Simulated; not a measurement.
All numbers below come from an electronic-structure code, DFT PBE, scalar-relativistic, plane waves, PAW. All cells share a 420 eV cutoff and Γ-centred k meshes spaced at most about 0.3 Å⁻¹ (about 0.25 or finer for metals, 2π included). No spin polarisation.

These are static total energies at zero pressure.

Two relaxed structures of Cu4Bi2S:

A.

```xyz
7
Lattice="4.1766 0.0000 0.0000 -2.0883 3.6171 0.0000 0.0000 0.0000 10.4653" Properties=species:S:1:pos:R:3 pbc="T T T"
Cu    0.0000    2.4114    0.0000
Cu    2.0883    1.2057    0.0000
Cu    0.0000    2.4114    5.2327
Cu    2.0883    1.2057    5.2327
Bi    0.0000    0.0000    6.8473
Bi    0.0000    0.0000    3.6180
S     0.0000    0.0000    0.0000
```

B.

```xyz
7
Lattice="5.8315 0.0000 0.0000 0.0000 5.8315 0.0000 0.0000 0.0000 4.0184" Properties=species:S:1:pos:R:3 pbc="T T T"
Cu    4.1697    4.1697    0.0000
Cu    1.6618    1.6618    0.0000
Cu    4.1697    1.6618    0.0000
Cu    1.6618    4.1697    0.0000
Bi    0.0000    2.9158    2.0092
Bi    2.9158    0.0000    2.0092
S     0.0000    0.0000    0.0000
```

Question: Which form is favoured at zero pressure, and by what margin per atom?

Answer: A is lower, by 106 meV/atom. A has space group P6/mmm (No. 191), 22.6 Å³/atom and no gap on its mesh; B has space group P4/mmm (No. 123), 19.5 Å³/atom and no gap. Counting Bi or Cu atoms around S (for each partner element, those within 1.25 times its shortest distance or 1.15 times the sum of covalent radii, where it is the nearest in units of that sum or under 1.3), A has S 6 and B has S 4. Even the lower one lies +0.12 eV/atom against the reference forms of the elements (uncorrected), so neither is stable at this level. In A, Cu on its first site is surrounded by 3 S at 2.41 Å and 3 Cu at 2.41 Å; Bi is surrounded by 6 Cu at 2.90 Å, 1 Bi at 3.23 Å and 1 S at 3.62 Å; around S lie 6 Cu at 2.41 Å and 2 Bi at 3.62 Å; 1 more site not described. In B, Cu is surrounded by 1 S at 2.35 Å, 2 Cu at 2.51 Å and 4 Bi at 2.89 Å; around Bi lie 8 Cu at 2.89 Å; around S lie 4 Cu at 2.35 Å. Both come from invented guesses. The lowest form computed isn't among them: it has space group P-3m1 (No. 164), 19.2 Å³/atom and lies 21 meV/atom below the best shown.

These runs have no spin–orbit coupling, which can matter for Bi. No Hubbard U is applied to the 3d shell of Cu. Cells relaxed within their symmetry can be saddle points. Some structure types and database cells were kept out of the candidates from the start, so a known form may be missing.
